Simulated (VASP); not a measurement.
# LuP in VASP: how settings move the PBE single point

Aim: see what changed inputs do to the PBE single point of LuP in the zincblende structure, under -0.3 % strain along [111] alone. This is a trial cell built on a prototype, not taken from a measured structure, and it needn't be the compound's ground state.

Program: VASP 6.6.1. PAW datasets, plane waves. The calculation is spin-unpolarised, and the structure need not be a phase that has been made.

## 1. The structure to begin with

The cell comes from an earlier relaxation with r2SCAN in another program, then strained, with the atoms relaxed again.

Space group R3m (No. 160), trigonal; a = 4.340 Å, c = 10.596 Å in the conventional setting, 28.81 Å³ an atom. Around Lu lie 4 P at 2.65–2.66 Å; around P lie 4 Lu at 2.65–2.66 Å.

Coordinates:

```cif
data_structure
_symmetry_space_group_name_H-M 'P 1'
_symmetry_Int_Tables_number 1
_cell_length_a 4.3306
_cell_length_b 4.3306
_cell_length_c 4.3306
_cell_angle_alpha 60.141
_cell_angle_beta 60.141
_cell_angle_gamma 60.141
_cell_volume 57.61
loop_
_atom_site_label
_atom_site_type_symbol
_atom_site_fract_x
_atom_site_fract_y
_atom_site_fract_z
_atom_site_occupancy
Lu1 Lu 0.99979 0.99979 0.99979 1
P1 P 0.25021 0.25021 0.25021 1
```

## 2. Baseline

Input file INCAR:

```
ENCUT = 520.000000
SIGMA = 0.020000
EDIFF = 1.00e-07
GGA = PE
PREC = Accurate
IBRION = -1
ISIF = 2
ISMEAR = -1
NBANDS = 14
NELM = 120
NSW = 0
LASPH = .TRUE.
LCHARG = .TRUE.
LELF = .TRUE.
LWAVE = .FALSE.
LREAL = .FALSE.
```

Input file KPOINTS:

```
KPOINTS created by Atomic Simulation Environment
0
Gamma
8 8 8
0 0 0
```

Input file POSCAR:

```
Lu P
 1.0000000000000000
    -0.0065466628000000    3.0622015292000002    3.0622015292000002
     3.0622015292000002   -0.0065466628000000    3.0622015292000002
     3.0622015292000002    3.0622015292000002   -0.0065466628000000
 Lu  P
   1   1
Cartesian
 -0.0013152948313420 -0.0013152948313420 -0.0013152948313420
  1.5307793937313421  1.5307793937313421  1.5307793937313419
```

A file KPOINTS_OPT adds named points for the levels; it doesn't enter the self-consistent loop.

Potentials: the recommended PBE PAW datasets, 14 valence electrons.

Launch:

```bash
$ mpirun -np 1 vasp_std
```

The closing lines of the self-consistent loop in OSZICAR:

```text
DAV:  12    -0.119563440256E+02   -0.41286E-05   -0.12906E-05  2438   0.237E-02    0.952E-03
DAV:  13    -0.119563445861E+02   -0.56047E-06   -0.94051E-07  2930   0.911E-03    0.138E-03
DAV:  14    -0.119563444964E+02    0.89670E-07   -0.25597E-08  1614   0.283E-03
   1 F= -.11956344E+02 E0= -.11956344E+02  d E =-.123726E-12
```

Run time: 86 s. Hardware: 1 MPI rank of Intel Xeon Platinum 8488C, shared host; peak memory 0.21 GiB.

It gives: energy (σ→0) -11.9563 eV, pressure 0.93 GPa, gap on the mesh 1.69 eV.

## 3. Altered input 1

Changes to INCAR since step 2:

```diff
@@ -12,5 +12,5 @@
 LASPH = .TRUE.
-LCHARG = .TRUE.
-LELF = .TRUE.
+LCHARG = .FALSE.
 LWAVE = .FALSE.
 LREAL = .FALSE.
+IVDW = 12
```

KPOINTS is that of step 2.

POSCAR is that of step 2.

Launch:

```bash
$ mpirun -np 1 vasp_std
```

Standard output, without the iteration lines:

```text
POSCAR found type information on POSCAR LuP
 POSCAR found :  2 types and       2 ions
 LDA part: xc-table for (Slater+PW92), standard interpolation
 POSCAR, INCAR and KPOINTS ok, starting setup
 FFT: planning ... GRIDC
 FFT: planning ... GRID_SOFT
 FFT: planning ... GRID
 WAVECAR not read
 entering main loop
```

OSZICAR:

```text
N       E                     dE             d eps       ncg     rms          rms(c)
DAV:   1     0.429463244327E+02    0.42946E+02   -0.62648E+03  2730   0.976E+02
DAV:   2    -0.105907086188E+02   -0.53537E+02   -0.49636E+02  3112   0.379E+02
DAV:   3    -0.128709037955E+02   -0.22802E+01   -0.22703E+01  2826   0.521E+01
DAV:   4    -0.128934187619E+02   -0.22515E-01   -0.22495E-01  2618   0.374E+00
DAV:   5    -0.128939054251E+02   -0.48666E-03   -0.48655E-03  2628   0.533E-01    0.208E+01
DAV:   6    -0.119824895138E+02    0.91142E+00   -0.16448E+00  3092   0.124E+01    0.136E+01
DAV:   7    -0.119613132324E+02    0.21176E-01   -0.47672E-01  3132   0.693E+00    0.454E+00
DAV:   8    -0.119561898894E+02    0.51233E-02   -0.62059E-02  3262   0.282E+00    0.239E-01
DAV:   9    -0.119559998611E+02    0.19003E-03   -0.37188E-03  3150   0.601E-01    0.125E-01
DAV:  10    -0.119563153048E+02   -0.31544E-03   -0.52578E-04  3026   0.138E-01    0.115E-01
DAV:  11    -0.119563398969E+02   -0.24592E-04   -0.16299E-04  2930   0.151E-01    0.228E-02
DAV:  12    -0.119563440256E+02   -0.41286E-05   -0.12906E-05  2438   0.237E-02    0.952E-03
DAV:  13    -0.119563445861E+02   -0.56047E-06   -0.94051E-07  2930   0.911E-03    0.138E-03
DAV:  14    -0.119563444964E+02    0.89670E-07   -0.25597E-08  1614   0.283E-03
   1 F= -.12545937E+02 E0= -.12545937E+02  d E =-.123726E-12
```

Parts of OUTCAR:

```text
k-points           NKPTS =     65   k-points in BZ     NKDIM =     65   number of bands    NBANDS=     14

   NELECT =      14.0000    total number of electrons

   dimension x,y,z NGX =    32 NGY =   32 NGZ =   32
   dimension x,y,z NGXF=    64 NGYF=   64 NGZF=   64

  energy-cutoff  :      520.00
  volume of cell :       57.61
      direct lattice vectors                 reciprocal lattice vectors
    -0.006546663  3.062201529  3.062201529    -0.162758533  0.163107239  0.163107239
     3.062201529 -0.006546663  3.062201529     0.163107239 -0.162758533  0.163107239
     3.062201529  3.062201529 -0.006546663     0.163107239  0.163107239 -0.162758533

 k-points in reciprocal lattice and weights: KPOINTS created by Atomic Simulation Env
   0.00000000  0.00000000  0.00000000       0.002
   0.12500000 -0.00000000 -0.00000000       0.012
   0.25000000 -0.00000000 -0.00000000       0.012
   0.37500000 -0.00000000 -0.00000000       0.012
   0.50000000 -0.00000000 -0.00000000       0.006
   0.12500000  0.12500000 -0.00000000       0.012
   0.25000000  0.12500000 -0.00000000       0.023
   0.37500000  0.12500000 -0.00000000       0.023
[... 57 more k-points ...]

 E-fermi :   1.8612

 k-point     1 :       0.0000    0.0000    0.0000
  band No.  band energies     occupation
      1     -24.2758      2.00000
      2     -24.2755      2.00000
      3     -24.2755      2.00000
      4      -7.5706      2.00000
      5       0.6118      2.00000
      6       0.6118      2.00000
      7       0.6290      2.00000
      8       4.3912      0.00000
      9       5.2335      0.00000
     10       5.2335      0.00000
     11       8.9222      0.00000
     12       8.9395      0.00000
     13       8.9395      0.00000
     14      10.7653      0.00000

 k-point     2 :       0.1250   -0.0000   -0.0000
  band No.  band energies     occupation
      1     -24.2844      2.00000
      2     -24.2771      2.00000
      3     -24.2768      2.00000
      4      -7.4562      2.00000
      5       0.2767      2.00000
      6       0.6674      2.00000
      7       0.6816      2.00000
      8       4.9947      0.00000
      9       5.1173      0.00000
     10       5.1211      0.00000
     11       8.4728      0.00000
     12       9.1796      0.00000
     13       9.1886      0.00000
     14       9.8471      0.00000

 k-point     3 :       0.2500   -0.0000   -0.0000
  band No.  band energies     occupation
      1     -24.3058      2.00000
      2     -24.2802      2.00000
      3     -24.2798      2.00000
      4      -7.1669      2.00000
      5      -0.2876      2.00000
      6       0.7883      2.00000
      7       0.7991      2.00000
      8       5.0378      0.00000
      9       5.0506      0.00000
     10       5.9707      0.00000
     11       7.3655      0.00000
     12       8.8289      0.00000
     13       8.8555      0.00000
     14       9.0909      0.00000

[... the tables of k-points 4 to 65 left out ...]

  Total      -0.32282    -0.32282    -0.32282     0.01196     0.01196     0.01196
  in kB      -8.97749    -8.97749    -8.97749     0.33271     0.33271     0.33271
  external pressure =       -8.98 kB  Pullay stress =        0.00 kB

 POSITION                                       TOTAL-FORCE (eV/Angst)
 -----------------------------------------------------------------------------------
      6.11654      6.11654      6.11654        -0.000879     -0.000879     -0.000879
      1.53078      1.53078      1.53078         0.000879      0.000879      0.000879
 -----------------------------------------------------------------------------------
    total drift:                                0.000006      0.000006      0.000006

  FREE ENERGIE OF THE ION-ELECTRON SYSTEM (eV)
  ---------------------------------------------------
  free  energy   TOTEN  =       -12.5459372125 eV

  energy  without entropy=      -12.5459372125  energy(sigma->0) =      -12.54593721
```

Run time: 64 s. Hardware: 1 MPI rank of Intel Xeon Platinum 8488C, shared host; peak memory 0.21 GiB.

Changed: IVDW = 12. The run ends normally. Its total energy is on another scale than the reference's; the pressure goes from 0.9 to -0.9 GPa. The dispersion term adds attraction between the atoms and leaves the bands as they are.

## 4. All runs together

| run | changed | ending | energy change (meV/atom) | pressure (GPa) | gap on the mesh (eV; negative: overlap) | electronic steps | time | usable |
| --- | --- | --- | --- | --- | --- | --- | --- | --- |
| ref. | – | converged | 0 | 0.9 | 1.69 | 14 | 86 s | yes |
| 1 | IVDW = 12 | converged | – | -0.9 | 1.69 | 14 | 64 s | yes |

What this shows: The altered input gave usable results.
